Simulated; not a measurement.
These are results of DFT PBE, scalar-relativistic, plane waves, PAW, not measurements. Settings: cutoff 420 eV, Γ-centred meshes spaced at most about 0.3 Å⁻¹, and about 0.25 Å⁻¹ or finer for metals (2π included), Gaussian smearing. Spin is collinear in cells that carry moments; the others ran without spin or lost their moments.

All energies are static (0 K, no zero-point motion).

Compare these two cells of La3RuN4, each relaxed at this level.

A. (no moments)

```xyz
8
Lattice="3.9108 0.0000 0.0000 0.0000 3.9108 0.0000 0.0000 0.0000 9.5855" Properties=species:S:1:pos:R:3 pbc="T T T"
La    1.9554    1.9554    2.9567
La    0.0000    0.0000    0.0000
La    1.9554    1.9554    6.6287
Ru    0.0000    0.0000    4.7927
N     1.9554    0.0000    4.8744
N     0.0000    1.9554    4.7111
N     1.9554    0.0000    1.4433
N     0.0000    1.9554    8.1422
```

B. (parallel moments up to 0.6 μB)

```xyz
8
Lattice="5.3439 0.0000 0.0000 0.0000 5.3439 0.0000 0.0000 0.0000 5.3439" Properties=species:S:1:pos:R:3 pbc="T T T"
La    0.0000    2.6719    2.6719
La    2.6719    2.6719    0.0000
La    2.6719    0.0000    2.6719
Ru    0.0000    0.0000    0.0000
N     1.1240    4.2199    4.2199
N     4.2199    4.2199    1.1240
N     4.2199    1.1240    4.2199
N     1.1240    1.1240    1.1240
```

Problem. Which form is favoured at zero pressure, and by what margin per atom?

Solution. A is lower, by 0.30 eV/atom. A has space group P-4m2 (No. 115), 18.3 Å³/atom and no gap on its mesh; B has space group P-43m (No. 215), 19.1 Å³/atom and no gap. Counting N atoms around La and Ru (those within 1.25 times the shortest such distance or 1.15 times the sum of covalent radii, 1.27 where that leaves under three; a slash parts the counts of unlike sites), A has La 4/6, Ru 4 and B has La 4, Ru 4. Their magnetic states differ too. The denser one is the lower, and pressure would at first widen the difference. In A, around La on a site of symmetry 2mm lie 2 N at 2.47 Å, 4 N at 2.63–2.74 Å and 4 Ru at 3.32 Å; around Ru lie 4 N at 1.96 Å and 8 La at 3.32 Å; N on its first site has 2 Ru at 1.96 Å and 4 La at 2.63–2.74 Å; 2 more sites not described. In B, La has 4 N at 2.46 Å, 4 Ru at 3.78 Å and 8 La at 3.78 Å; around Ru lie 4 N at 1.95 Å and 12 La at 3.78 Å; N is surrounded by 1 Ru at 1.95 Å and 3 La at 2.46 Å. Both come from invented guesses.

Another magnetic order may lie lower. Cells relaxed within their symmetry can be saddle points.
